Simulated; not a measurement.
## Energy ranking of CaHf₃O₂ structures

Theory: DFT PBE, scalar-relativistic, plane waves, PAW. All cells share a 420 eV cutoff and Γ-centred k meshes spaced at most about 0.3 Å⁻¹ (about 0.25 or finer for metals, 2π included). No spin polarisation.

The zero of energy is the elements' standard structures at the same level (O₂ as a molecule); no fitted shifts are applied.

Temperature and zero-point effects are left out. Larger cells and other orderings weren't all tried, so the list isn't exhaustive. These runs have no spin–orbit coupling, which can matter for Hf.

Invented guesses were relaxed alike, and ends that match in structure were merged. ΔE counts from the first row. Coordination counts O atoms around Ca and Hf (those within 1.25 times the shortest such distance or 1.15 times the sum of covalent radii, 1.27 where that leaves under three; a plus sign parts nearer from farther groups; the shortest distance is added where it exceeds 1.18 times the sum of covalent radii; a slash parts the counts of unlike sites). The ends were matched against large subsets of the Crystallography Open Database and the Materials Project, so a missing match doesn't prove that a structure is unreported.

```csv
#,reached from,type and space group,atoms,Å³/atom,coordination,ΔE (meV/atom),gap on mesh (eV),in databases
1,Li3LaP2 type (P-3m1),P-3m1 (No. 164),6,17.3,"Ca 6+6 from 4.6 Å, Hf 3/6",0,0.00,no match
2,"CsCu3O2 type (P-3m1), changed on relaxing",P6/mmm (No. 191),6,22.6,"Ca 12 from 4.3 Å, Hf 2",23,0.00,no match
3,CeGa2Ni3 type (Cmmm),Cmmm (No. 65),6,20.3,"Ca 8 from 4.1 Å, Hf 4/4 from 3.8 Å",66,0.00,no match
4,GdCo3B2 type (P6/mmm),P6/mmm (No. 191),6,16.9,"Ca 6 from 3.7 Å, Hf 4",168,0.00,no match
5,random cell,P6/mmm (No. 191),6,18.2,"Ca 12 from 3.8 Å, Hf 2/6 from 3.1 Å",1361,0.00,no match
```

The lowest: Space group P-3m1 (No. 164), trigonal, a = 3.344 Å, c = 10.725 Å. Ca is surrounded by 6 Ca at 3.34 Å and 6 Hf at 3.45 Å; Hf on a site of symmetry -3m is surrounded by 6 O at 2.26 Å and 12 Hf at 3.16–3.34 Å; Hf on a site of symmetry 3m is surrounded by 3 O at 2.35 Å, 9 Hf at 3.16–3.34 Å and 3 Ca at 3.45 Å; O is surrounded by 6 Hf at 2.26–2.35 Å. Its energy over the elements is −1.25 eV/atom. Whether it is stable depends on the other phases of the system, which aren't compared here. An observed structure of this formula, if there is one, may be missing.

```xyz
6
Lattice="3.3441 0.0000 0.0000 -1.6720 2.8961 0.0000 0.0000 0.0000 10.7248" Properties=species:S:1:pos:R:3 pbc="T T T"
Ca    0.0000    0.0000    0.0000
Hf    0.0000    0.0000    5.3624
Hf    1.6720    0.9654    2.8576
Hf    0.0000    1.9307    7.8671
O     0.0000    1.9307    4.1935
O     1.6720    0.9654    6.5312
```

The second: Space group P6/mmm (No. 191), hexagonal, a = 7.003 Å, c = 3.193 Å. Ca is surrounded by 2 Ca at 3.19 Å and 12 Hf at 3.85 Å; Hf has 2 O at 2.02 Å, 2 Hf at 3.19 Å, 4 Hf at 3.50 Å, 4 O at 3.78 Å and 4 Ca at 3.85 Å; O is surrounded by 3 Hf at 2.02 Å. Counting O atoms around Ca and Hf, the first has Ca 6+6 from 4.6 Å, Hf 3/6 and the second has Ca 12 from 4.3 Å, Hf 2. Cells relaxed within their symmetry can be saddle points.

Space group P6/mmm (No. 191). a = 7.003 Å, b = 7.003 Å, c = 3.193 Å, α = 90.00°, β = 90.00°, γ = 120.00°
| atom | site | symmetry | x | y | z |
| --- | --- | --- | --- | --- | --- |
| Ca | 1b | 6/mmm | 0.0000 | 0.0000 | 0.5000 |
| Hf | 3f | mmm | 0.5000 | 0.5000 | 0.0000 |
| O | 2c | -6m2 | 0.6667 | 0.3333 | 0.0000 |

Some candidate types were left out of the draw beforehand, so a known form may be missing.
